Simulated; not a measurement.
Structure relaxation of Sn3C

These are results of an electronic-structure code, DFT PBE, scalar-relativistic, plane waves, PAW, not measurements. Cutoff 420 eV, Γ-centred k mesh, Gaussian smearing, no spin polarisation in the final step.

The start puts Sn3C on the BiF3 (D0_3) structure type (Fm-3m, No. 225), with C in place of Bi, Sn in place of F, at a guessed volume.

```
Sn C
1.0
     0.00000    3.64427    3.64427
     3.64427    0.00000    3.64427
     3.64427    3.64427    0.00000
Sn C
3 1
Direct
  0.50000 0.50000 0.50000
  0.25000 0.25000 0.25000
  0.75000 0.75000 0.75000
  0.00000 0.00000 0.00000
```

Cell and atoms relax at zero pressure; the relaxation can't lower the symmetry of the start. After a coarse first stage the cell is made exact in the group found at 0.06 Å.

Energies over the elements count from the elements' standard structures at the same level, with no empirical corrections.

Problem. Describe the relaxed structure.

Solution. It keeps Fm-3m (No. 225). The result has the BiF3 (D0_3) structure. Conventional cell: a = 7.066 Å. Sn on Wyckoff site b (1 atom of the primitive cell) is coordinated by 8 Sn at 3.06 Å and 6 C at 3.53 Å; Sn on Wyckoff site c (2 atoms of the primitive cell) is coordinated by 4 C at 3.06 Å, 4 Sn at 3.06 Å and 6 Sn at 3.53 Å; C is coordinated by 8 Sn at 3.06 Å and 6 Sn at 3.53 Å.

```xyz
4
Lattice="0.0000 3.5329 3.5329 3.5329 0.0000 3.5329 3.5329 3.5329 0.0000" Properties=species:S:1:pos:R:3 pbc="T T T"
Sn    3.5329    3.5329    3.5329
Sn    1.7665    1.7665    1.7665
Sn    5.2994    5.2994    5.2994
C     0.0000    0.0000    0.0000
```

Problem. What are its volume, energy, density and gap?

Solution. The volume per atom is 22.05 Å³. The density is 6.93 g/cm³, the energy over the elements is 1.36 eV/atom and the gap on the 12×12×12 mesh is 0 eV (a metal).

The final run used a 12×12×12 mesh on its 4-atom cell and 0.10 eV smearing. The k mesh leaves about 4 meV/atom of noise in metals. Symmetry constrained the relaxation, so the result can be a saddle point. The steps took about 28 core-seconds in all.

Cost: 3 runs of about 0.47 core-minutes in all, on Intel Xeon 6975P-C (Granite Rapids) (shared hosts).